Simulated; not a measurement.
## CdTeMoO6 — ¹⁷O NMR of the central transition

Cell: a measured structure from the Crystallography Open Database (COD) whose atoms were relaxed with PBE, the cell held.

```cif
data_CdTeMoO6
_symmetry_space_group_name_H-M 'P-42_1m'
_symmetry_Int_Tables_number 113
_cell_length_a 5.2860
_cell_length_b 5.2860
_cell_length_c 9.0660
_cell_angle_alpha 90.000
_cell_angle_beta 90.000
_cell_angle_gamma 90.000
loop_
_atom_site_label
_atom_site_type_symbol
_atom_site_symmetry_multiplicity
_atom_site_Wyckoff_symbol
_atom_site_fract_x
_atom_site_fract_y
_atom_site_fract_z
Cd Cd 2 b 0.5000 0.5000 0.5000
Te Te 2 c 0.0000 0.5000 0.2368
Mo Mo 2 c 0.5000 0.0000 0.1820
O7 O 4 e 0.3171 0.1829 0.0661
O11 O 4 e 0.7166 0.2166 0.2841
O15 O 4 e 0.1948 0.3052 0.3736
```

One atom of each set is listed.

Computed with an electronic-structure code: DFT, r2SCAN, plane waves and PAW, scalar-relativistic, 500 eV cutoff, Γ-centred 4×4×3 k-points, Fermi–Dirac smearing 0.02 eV.

¹⁷O has I = 5/2 and Q = -25.58 mb (Pyykkö 2018); at 7.05 T its Larmor frequency is ν₀ = 40.7 MHz. Only the quadrupole interaction is simulated: positions count from each site's isotropic chemical shift, and shift anisotropy, dipolar and J coupling are left out, though they dominate static lines narrower than about 10 kHz.

**Question.** Give C_Q, η, the quadrupolar product P_Q = |C_Q|(1 + η²/3)^½, the second-order isotropic shift and the breadth of the pattern (static powder) for each O site.

**Answer.** 

```
site                                                      first shell  C_Q (MHz)     η  P_Q (MHz)  δ_QIS (ppm)  breadth (kHz)
  O7                         1 Mo at 1.72 Å; also 2 Te at 2.83–3.07 Å      0.602  0.19      0.605        -1.33          0.324
 O11  1 Mo at 1.87 Å, 1 Te at 2.16 Å, angle 139°; also 2 Cd at 2.72 Å      -4.23  0.63       4.50        -73.3           21.5
 O15              1 Te at 1.91 Å, 2 Cd at 2.23 Å; also 1 Mo at 2.87 Å      -6.58  0.34       6.70         -163           43.2
```

δ_QIS = −(ν_Q²/30ν₀²)[I(I+1) − 3/4](1 + η²/3) × 10⁶ ppm with ν_Q = 3|C_Q|/[2I(2I−1)]; it falls as 1/B₀² in ppm, and the breadth as 1/B₀ in kHz.

At O11 V_zz points along the longer of its two bonds, to Te (within 10°). At O15 V_zz points along its shortest bond, to Te (within 4°).

The largest force is 0.8 eV/Å, so the atoms aren't at the calculated equilibrium and relaxing them would move these values. Without spin–orbit coupling the gradients at and beside Te can be off by some per cent, at some sites by more.

Hardware: 1 thread of Arm Neoverse V1 (aarch64; 8 cores open to the job, memory cap 3.0 GiB, no GPU), a shared host with a load of 0.3 a core. Wall time 94 s, CPU time 94 s, peak memory 1 GiB.
